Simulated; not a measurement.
## ZrO$_{2}$

```
Zr O
1.0
     3.27696    0.00000    0.00000
    -1.63848    2.83793    0.00000
     0.00000    0.00000    5.59774
Zr O
1 2
Direct
  0.00000 0.00000 0.00000
  0.33333 0.66667 0.17219
  0.66667 0.33333 0.82781
```

Atoms are numbered in the order listed.

The cell was built from the CdI2 type and relaxed in the same program, and has space group P-3m1; it needn't be a known or the stable phase.

Methods: DFT, PBE, all-electron LAPW, scalar-relativistic; DFT, PBE, PAW with the program's default frozen-core files, scalar-relativistic; DFT, PBE, all-electron PAW with datasets made for the crystal, scalar-relativistic.

For LAPW: a Γ-centred 13×13×7 k mesh, Fermi–Dirac smearing of 0.05 eV, basis error target 1 meV/atom, no spin polarisation. PAW takes a cutoff of 420 eV at this cell. The crystal-made all-electron datasets (AE datasets) take a cutoff of 360 eV at this cell. The runs share mesh, smearing and spin set-up. Values come from LAPW unless marked.

No spin–orbit coupling: at heavy atoms the gradients can be off by tens of per cent for that reason.

```yaml
Pressure_at_this_cell: 0.00 GPa
Volume_per_atom: 17.35 Å³
```

Problem. Predict this quantity. Field gradients Vzz (crystal-made datasets).

Solution. Zr1 14.56 (η = 0.00), O2 0.12 (η = 0.00) in 10²¹ V/m².

Problem. Bader charges (from the PAW run): what does the calculation give?

Solution. Zr1 +2.56, O2 -1.28 e.

Problem. Predict this quantity. Band gap.

Solution. 4.30 eV, indirect from the line K (0.333, 0.333, 0)–Γ to K (0.333, 0.333, 0).

Problem. Give the computed value. Löwdin charges (with 0.11 e of the cell spilling out of the atomic basis, so their sizes and signs hang on that basis).

Solution. Zr1 1.48, O2 -0.69 e.

Problem. Smallest direct gap on the path: what does the calculation give?

Solution. 4.67 eV.

Timing: 3 timed runs behind this (inputs of 3 atoms) took 29 to 85 s of wall time each, on one thread of Arm Neoverse V1. Launch command: `dft run input.yaml --threads 1 --pin off --max-ram 3072MiB --backend cpu --events-out ev --progress --plain --runs-dir out`. The hosts were shared, so the times are rough. The program was a development build.
